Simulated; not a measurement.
input.yaml

```yaml
crystal:
  lattice:
    - [-2.8689711766, 2.8693822402, 1.1841905167]
    - [2.8693822402, -2.8689711766, 1.1841905167]
    - [1.4922226764, 1.4922226764, -1.183437653]
  atoms:
    - { symbol: Ni, position: [2.33866e-05, 0.9999766134, 1.0] }
    - { symbol: Ni, position: [0.7499766134, 0.2500233866, 0.5] }
hamiltonian:
  xc: lda
  pseudopotentials:
    kind: paw
    paw:
      Ni: "pseudopotentials/Ni.paw"
basis:
  ecutwfc: 420
  fft_grid_basis: typed
kpoints:
  mp_grid: { grid: [17, 17, 17], shift: [0, 0, 0] }
magnetization:
  spin_polarized: false
scf:
  occupations: { method: fermi_dirac, width: 0.1 }
  lower_state_search: "off"
output:
  stress: true
```

Terminal output

```
Warning: the record states the generating functional pbe (its physics header spells it `PBE`), which answers neither for hamiltonian.xc's functional nor for the lda family's — results may be inconsistent (PPs are generated against a specific XC)
Engine: dft, aarch64-unknown-linux-gnu
Pseudopotentials: kind: paw
Pseudopotential: Ni, paw, valence charge 18, recommended cutoff 420 eV (normal) 
Functional definition: SPW92
  exchange = slater_x
  correlation = pw_c
Crystal: 2 atoms, lattice volume = 20.283 Å³
Basis set: ecut = 420 eV, 365 PW (Γ)
Bands: 22, of which v1, the nominal top of the filled ones, is band 18 counted from 1 (17 counted from 0)
Symmetry: 4 space group operations
Space group: C2/c (ITA 15), of the structure as read, at distance tolerance 2.7e-5 Å
k-points: 1305 of 4913
Non-local potential: Ni, projectors of the file, l = 0: 3, l = 1: 2, l = 2: 3, l = 3: 1
PAW form: soft (Blöchl's): semilocal exchange-correlation on the pseudo side does not see the compensation charge
PAW frozen core: Ni, regenerated for the run's functional, and the local potential with it (the file was generated under x = pbe(κ = 0.804, μ = 0.2195149727645171), c = pbe(β = 0.06672455060314922))
PAW one-centre angular grid: Ni, 590 points (default); XC on 64 Gauss nodes
Initial density: superposition of atomic densities (neutral atoms: chi_scale 0, normalization atom), corrected by the library's trained network
Initial wavefunctions: pseudopotential atomic-orbital guess
Functional: x = slater, c = lda
SCF iter   1: F=—  HF=-11546.609868 eV  |F-HF|=—  |Δ(HF+E_count)|=         —  Δρ=2.69e-2  dr2=6.45e-2  ethr=1.77e-3  ⟨swp⟩=4.7  Hψ=105284  notcnv=0
SCF iter   2: F=—  HF=-11546.597535 eV  |F-HF|=—  |Δ(HF+E_count)|=   1.23e-2  Δρ=8.98e-3  dr2=7.02e-3  ethr=1.79e-4  ⟨swp⟩=2.9  Hψ=57047  notcnv=0
SCF iter   3: F=—  HF=-11546.596411 eV  |F-HF|=—  |Δ(HF+E_count)|=   1.12e-3  Δρ=1.07e-3  dr2=7.39e-5  ethr=1.95e-5  ⟨swp⟩=2.7  Hψ=46559  notcnv=0
SCF iter   4: F=—  HF=-11546.596375 eV  |F-HF|=—  |Δ(HF+E_count)|=   3.61e-5  Δρ=3.33e-4  dr2=4.23e-6  ethr=2.05e-7  ⟨swp⟩=2.4  Hψ=49253  notcnv=0
SCF iter   5: F=—  HF=-11546.596373 eV  |F-HF|=—  |Δ(HF+E_count)|=   1.58e-6  Δρ=5.54e-5  dr2=2.22e-7  ethr=1.18e-8  ⟨swp⟩=1.5  Hψ=34132  notcnv=0
SCF iter   6: F=-11546.596373 eV  HF=-11546.596373 eV  |F-HF|=1.69e-8  |Δ(HF+E_count)|=   9.63e-8  Δρ=2.04e-5  dr2=1.88e-8  ethr=2.78e-10  ⟨swp⟩=5.2  Hψ=119680  notcnv=0
SCF 1 converged in 6 iterations: F = -11546.596373 eV  dr2 = 1.88e-8
SCF converged after 6 iterations
Free energy (F): -11546.596373 eV
Harris-Foulkes:  -11546.596373 eV  (|F-HF|=1.69e-8)
Internal energy: -11546.438253 eV  (E = F + TS)
E sigma→0 (E₀):  -11546.517313 eV
Entropy (-TS):   -0.158120 eV (-79.060 meV/atom)
Fermi energy:    19.239276 eV
--- Per-component energies (eV) ---
  E_band       = -521.351290
  E_kinetic    = 569.363481
  E_local      = -6662.685660  (includes V_loc(G=0)·N_el)
  E_nonlocal   = 1276.887775
  E_hartree    = 2782.673316
  E_xc         = -170.635233
  E_vxc        = -220.919335  (∫ρ·V_xc dr)
  E_paw        = -3125.301604  (= ΣΔE_a)
  E_vpaw       = -1049.338423  (= ΣTr[D̂ρ^β])
  E_aug_tail   = 0.000972  (compensation charges beyond the density's cutoff)
  E_ewald      = -6217.609539
  E_core_change = 0.868241  (= ΣΔE_core)
  E_smearing   = -0.158120  (= −TS)
  E_closure    = -0.000000  (closes the sum)
  Σ components = -11546.596373   (vs F -11546.596373, Δ=0.00e0)
--- Stress (GPa, compression-positive) ---
       -0.044876       0.029493      -0.039262
        0.029493      -0.044876      -0.039262
       -0.039262      -0.039262       0.138939
  P = ⅓ Tr σ = 0.0164 GPa (0.164 kbar)
```

Cost: the run behind this (2 atoms in its input) needed 17 s of wall time on 2 threads (processor not recorded). The program was a development build.
